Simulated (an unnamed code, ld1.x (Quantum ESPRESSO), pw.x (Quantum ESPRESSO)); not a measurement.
antimony: does the TM potential hold in the solid?

ld1.x (Quantum ESPRESSO) 7.5 input, shortened:

```
&input
   title='Sb', zed=51., rel=1, dft='PBE', iswitch=3,
   config='[Kr] 4d10 5s2 5p1'
 /
 &inputp
   pseudotype=2, tm=.true., lloc=1,
   nlcc=.false.
 /
2
5S  1  0   2.00   0.00  2.30  2.30  0.0
5P  2  1   1.00   0.00  2.80  2.80  0.0
 &test
   configts(1)='5s2 5p1'
 /
```

Atomic tests: cutoffs needed: 21 Ry and 30 Ry (the cutoffs (Ry, on a coarse ladder) from which the occupation-weighted sum of valence levels, in a spherical-Bessel basis at the reference potential, stays within 10 and 1 mRy of its value at 400 Ry); ghost test: no extra level below or beside the all-electron valence levels (s, p, d, f tested) (spherical-Bessel basis up to 400 Ry, 20 bohr box); largest excitation error: +304 meV (all-electron minus pseudo) for 5s1 5p0, out of 7 test configurations.

Crystal test: fcc Sb in pw.x 7.5, no spin, 12³ k-points, Fermi–Dirac smearing 0.01 Ry, cutoffs 40/160 Ry. The reference is all-electron LAPW (unnamed code) with the same functional, mesh and smearing; V0 and B0 come from Birch–Murnaghan fits to the pressures at five volumes. Errors are pseudo minus all-electron; Δ is the rms difference of the E(V) curves that follow from these fits, minima aligned, over ±6 % about the mean V0. Mesh and smearing are coarse, so the numbers serve the comparison and aren't converged zero-temperature values; the lattice is a test structure that the element need not adopt.

All-electron: a0 = 4.797 Å (V0 = 27.60 Å³/atom), B0 = 57.8 GPa.

**Question.** How far does the potential miss the all-electron equation of state?

**Answer.** mean pressure error (GPa): -10.38. The pressure does not cross zero within the volumes sampled, so no fit is given. This is a poor potential for the solid.

```json
{"V (Å³/atom)": "26.216", "P all-electron (GPa)": "3.31", "P pseudo (GPa)": "-8.95"}
{"V (Å³/atom)": "26.906", "P all-electron (GPa)": "1.55", "P pseudo (GPa)": "-9.68"}
{"V (Å³/atom)": "27.596", "P all-electron (GPa)": "-0.00", "P pseudo (GPa)": "-10.28"}
{"V (Å³/atom)": "28.286", "P all-electron (GPa)": "-1.35", "P pseudo (GPa)": "-10.79"}
{"V (Å³/atom)": "28.976", "P all-electron (GPa)": "-2.54", "P pseudo (GPa)": "-11.21"}
```

**Question.** At the middle volume, how do free energy and pressure move when the wave cutoff is lowered (ecutrho kept at four times it)?

**Answer.**

| cutoff (Ry) | shift of F (meV/atom) | shift of P (GPa) |
| --- | --- | --- |
| 18 | +145.3 | -1.28 |
| 24 | +32.3 | -0.93 |
| 32 | +2.9 | +0.11 |

Input at the middle volume:

```
&control
  calculation='scf', prefix='x', pseudo_dir='./', outdir='./tmp', tstress=.true., disk_io='none'
/
&system
  ibrav=0, nat=1, ntyp=1, ecutwfc=40, ecutrho=160, nbnd=9,
  occupations='smearing', smearing='fd', degauss=0.01
/
&electrons
  conv_thr=1e-09, mixing_beta=0.4, electron_maxstep=70
/
ATOMIC_SPECIES
Sb 1.0 Sb.UPF
CELL_PARAMETERS angstrom
  0.00000000 2.39849443 2.39849443
  2.39849443 0.00000000 2.39849443
  2.39849443 2.39849443 0.00000000
ATOMIC_POSITIONS crystal
Sb 0.0000 0.0000 0.0000
K_POINTS automatic
12 12 12 0 0 0
```

```bash
pw.x < Sb.scf.in > Sb.scf.out
```

Lines of the output:

```
Message from routine setup:
     using ibrav=0 with symmetry is DISCOURAGED, use correct ibrav instead
     lattice parameter (alat)  =       6.4099  a.u.
     unit-cell volume          =     186.2270 (a.u.)^3
     number of electrons       =         5.00
     number of Kohn-Sham states=            9
     kinetic-energy cutoff     =      40.0000  Ry
     charge density cutoff     =     160.0000  Ry
     scf convergence threshold =      1.0E-09
     Exchange-correlation= PBE
     number of k points=    72  Fermi-Dirac smearing, width (Ry)=  0.0100
     iteration #  1     ecut=    40.00 Ry     beta= 0.40
     total energy              =     -11.13347536 Ry
     estimated scf accuracy    <       0.21086175 Ry
     iteration #  2     ecut=    40.00 Ry     beta= 0.40
     total energy              =     -11.11159232 Ry
     estimated scf accuracy    <       0.06159353 Ry
     iteration #  3     ecut=    40.00 Ry     beta= 0.40
     total energy              =     -11.11552276 Ry
     estimated scf accuracy    <       0.00012956 Ry
     iteration #  4     ecut=    40.00 Ry     beta= 0.40
     total energy              =     -11.11558026 Ry
     estimated scf accuracy    <       0.00002333 Ry
     iteration #  5     ecut=    40.00 Ry     beta= 0.40
     total energy              =     -11.11558324 Ry
     estimated scf accuracy    <       0.00000116 Ry
     iteration #  6     ecut=    40.00 Ry     beta= 0.40
     total energy              =     -11.11558356 Ry
     estimated scf accuracy    <       0.00000006 Ry
     iteration #  7     ecut=    40.00 Ry     beta= 0.40
     the Fermi energy is     7.4869 ev
!    total energy              =     -11.11558360 Ry
     estimated scf accuracy    <          4.5E-10 Ry
     smearing contrib. (-TS)   =      -0.00337231 Ry
     The total energy is F=E-TS. E is the sum of the following terms:
     one-electron contribution =       4.13450910 Ry
     hartree contribution      =       0.15586912 Ry
     xc contribution           =      -2.75817544 Ry
     ewald contribution        =     -12.64441407 Ry
     convergence has been achieved in   7 iterations
          total   stress  (Ry/bohr**3)                   (kbar)     P=     -102.81
     Message from routine punch:
     Nothing written, as per user request (disk_io='none')
```

The run at the middle volume (72 k-points, 7 iterations) took about 4 s on one core of a shared host (Neoverse-V1, 32 threads, 247 GiB, load 14).
